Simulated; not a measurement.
**What a trial cell of Si6B relaxes into**

All numbers below come from an electronic-structure code, DFT PBE, scalar-relativistic, plane waves, PAW. Cutoff 420 eV, Gaussian smearing, Γ-centred meshes. Cell and atoms relax first on a coarse mesh, the cell is then made exact in the group found at 0.06 to 0.08 Å, and last on a converged mesh; the steps can't lower the symmetry of their start. No spin polarisation.

The guess for Si6B was proposed by analogy with related compounds (R-3, No. 148). Its size is a guess.

```xyz
14
Lattice="4.8550 2.8030 2.9967 -4.8550 2.8030 2.9967 0.0000 -5.6061 2.9967" Properties=species:S:1:pos:R:3 pbc="T T T"
Si    1.3871    1.6017    1.8729
Si   -1.3871   -1.6017    7.1171
Si   -0.6936    2.0022    4.8696
Si    0.6936   -2.0022    4.1204
Si   -2.0807    0.4004    1.8729
Si    2.0807   -0.4004    7.1171
Si    1.3871    1.6017    4.1204
Si   -1.3871   -1.6017    4.8696
Si    0.6936   -2.0022    1.8729
Si   -0.6936    2.0022    7.1171
Si   -2.0807    0.4004    4.1204
Si    2.0807   -0.4004    4.8696
B     0.0000    0.0000    1.1238
B     0.0000    0.0000    7.8663
```

Energies over the elements count from the elements' standard structures at the same level, with no fitted energy shifts.

Q: Describe the relaxed structure.

A: The symmetry stays R-3 (No. 148). The volume per atom grows by 2.1 %, from 17.5 to 17.8 Å³. The shortest distance goes from 2.25 Å (Si–B, B–B and Si–Si) to 1.76 Å (B–B). Conventional cell: a = 9.766 Å, c = 9.074 Å. Si on its first site is surrounded by 1 B at 2.06 Å and 3 Si at 2.36–2.41 Å; around Si on its second site lie 4 Si at 2.35–2.36 Å; around B lie 1 B at 1.76 Å and 3 Si at 2.06 Å.

Space group R-3:H (No. 148). a = 9.766 Å, b = 9.766 Å, c = 9.074 Å, α = 90.00°, β = 90.00°, γ = 120.00°
| atom | site | symmetry | x | y | z |
| --- | --- | --- | --- | --- | --- |
| Si | 18f | 1 | 0.2117 | 0.1667 | 0.1889 |
| Si | 18f | 1 | 0.0526 | 0.2418 | 0.5523 |
| B | 6c | 3. | 0.0000 | 0.0000 | 0.0970 |

Q: How does it come out in energy, and is it a metal?

A: The formation energy is +0.13 eV/atom and the gap on the 6×6×6 mesh of the 14-atom cell is 0 eV (a metal).

It can't be a ground state, since the elements alone are lower.

The last run used Gaussian smearing of 0.10 eV. A later test with randomly moved atoms came back to the same energy, though modes that don't fit the test's cell weren't probed.

Time and hardware: of two of the runs behind this (PBE cell relaxation; inputs of 14 atoms), the shorter needed 14 s of wall time and the longer 41 s, on one thread of AMD EPYC 9R45 (Zen 5). Launch command: `dft run input.yaml --threads 1 --pin off --max-ram 2560MiB --backend cpu --events-out ev --progress --plain --runs-dir out`. The hosts were shared, so the times are rough. The program was a development build.
